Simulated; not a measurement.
Level of theory: DFT PBE, scalar-relativistic, plane waves, PAW. Settings: cutoff 420 eV, Γ-centred meshes spaced at most about 0.3 Å⁻¹, and about 0.25 Å⁻¹ or finer for metals (2π included), Gaussian smearing. Spin is collinear.

All energies are static (0 K, no zero-point motion).

Question: Which of these relaxed structures of InMoSe3 is the lowest in energy?
A.
(parallel moments up to 0.6 μB)
```
In Mo Se
1.0
     4.78576    0.00000    0.00000
     0.00000    4.78576    0.00000
     0.00000    0.00000    6.22200
In Mo Se
1 1 3
Direct
  0.00000 0.00000 0.19493
  0.50000 0.50000 0.61904
  0.50000 0.50000 0.98554
  0.00000 0.50000 0.48420
  0.50000 0.00000 0.48420
```

B.
(parallel moments up to 0.7 μB)
```
In Mo Se
1.0
     7.03353    0.00000    0.00000
    -3.51676    6.09122    0.00000
     0.00000    0.00000    5.96565
In Mo Se
2 2 6
Direct
  0.33333 0.66667 0.75000
  0.66667 0.33333 0.25000
  0.00000 0.00000 0.00000
  0.00000 0.00000 0.50000
  0.16973 0.83027 0.25000
  0.33947 0.16973 0.75000
  0.16973 0.33947 0.25000
  0.83027 0.16973 0.75000
  0.66053 0.83027 0.25000
  0.83027 0.66053 0.75000
```

Answer: B. The other, A, lies 93 meV/atom higher. Forms: B hexagonal perovskite (2H) type, P6_3/mmc; A P4mm. Counting Se atoms around In and Mo (those within 1.25 times the shortest such distance or 1.15 times the sum of covalent radii, 1.27 where that leaves under three; a plus sign parts nearer from farther groups; the shortest distance is added where it exceeds 1.18 times the sum of covalent radii): B has In 12 from 3.5 Å, Mo 6; A has In 4+4, Mo 1+4. Both come from invented guesses. The lowest form computed isn't among them: it has space group P-6m2 (No. 187), 27.4 Å³/atom and lies 194 meV/atom below the best shown.

No dispersion correction is applied, so the spacing and binding between layers, chains or molecules are poorly described (P4mm), and this can change margins and order among such cells. The magnetic state reached may not be the lowest. Cells relaxed within their symmetry can be saddle points. Some structure types and database cells were kept out of the candidates from the start, so a known form may be missing.
